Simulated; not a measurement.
Method: DFT PBE, scalar-relativistic, plane waves, PAW. Settings: cutoff 420 eV, Γ-centred meshes spaced at most about 0.3 Å⁻¹, and about 0.25 Å⁻¹ or finer for metals (2π included), Gaussian smearing. No spin polarisation.

All energies are static (0 K, no zero-point motion).

Two relaxed structures of Li2ZrN3:

A.

```xyz
6
Lattice="4.1232 0.0000 0.0000 0.0000 4.1232 0.0000 0.0000 0.0000 4.1803" Properties=species:S:1:pos:R:3 pbc="T T T"
Li    0.0000    2.0616    2.0901
Li    2.0616    0.0000    2.0901
Zr    0.0000    0.0000    0.0000
N     2.0616    2.0616    1.4860
N     2.0616    2.0616    2.6943
N     0.0000    0.0000    2.0901
```

B.

```xyz
6
Lattice="3.1332 0.0000 0.0000 0.0000 3.1332 0.0000 0.0000 0.0000 6.2630" Properties=species:S:1:pos:R:3 pbc="T T T"
Li    0.0000    1.5666    3.8053
Li    1.5666    0.0000    2.4577
Zr    0.0000    0.0000    0.0000
N     1.5666    1.5666    0.0000
N     0.0000    1.5666    1.7428
N     1.5666    0.0000    4.5202
```

**Question.** Which is lower in energy, and by how much?

**Answer.** A is lower, by 6 meV/atom. A has space group P4/mmm (No. 123), 11.8 Å³/atom and no gap on its mesh; B has space group P-4m2 (No. 115), 10.2 Å³/atom and no gap. Counting N atoms around Li and Zr (those within 1.25 times the shortest such distance or 1.15 times the sum of covalent radii, 1.27 where that leaves under three; a plus sign parts nearer from farther groups), A has Li 6, Zr 2 and B has Li 1+4, Zr 8. A holds N–N pairs (shortest 1.21 Å); in B the shortest N–N distance is 2.34 Å. The lower one is the more open, so pressure narrows the difference. In A, around Li lie 6 N at 2.06–2.15 Å, 4 Li at 2.92 Å and 4 Zr at 2.94 Å; Zr is surrounded by 2 N at 2.09 Å and 8 Li at 2.94 Å; around N on a site of symmetry 4mm lie 1 N at 1.21 Å and 4 Li at 2.15 Å; 1 more site not described. In B, around Li lie 1 N at 2.06 Å, 4 N at 2.33 Å, 4 Li at 2.59 Å, 2 N at 2.91 Å and 2 Zr at 2.91 Å; Zr is surrounded by 8 N at 2.22–2.34 Å, 4 Li at 2.91 Å and 4 Zr at 3.13 Å; N on a site of symmetry -4m2 is surrounded by 4 Zr at 2.22 Å and 4 N at 2.34 Å; 1 more site not described. Both come from invented guesses.

For metals, differences of a few meV/atom aren't resolved. Cells relaxed within their symmetry can be saddle points.
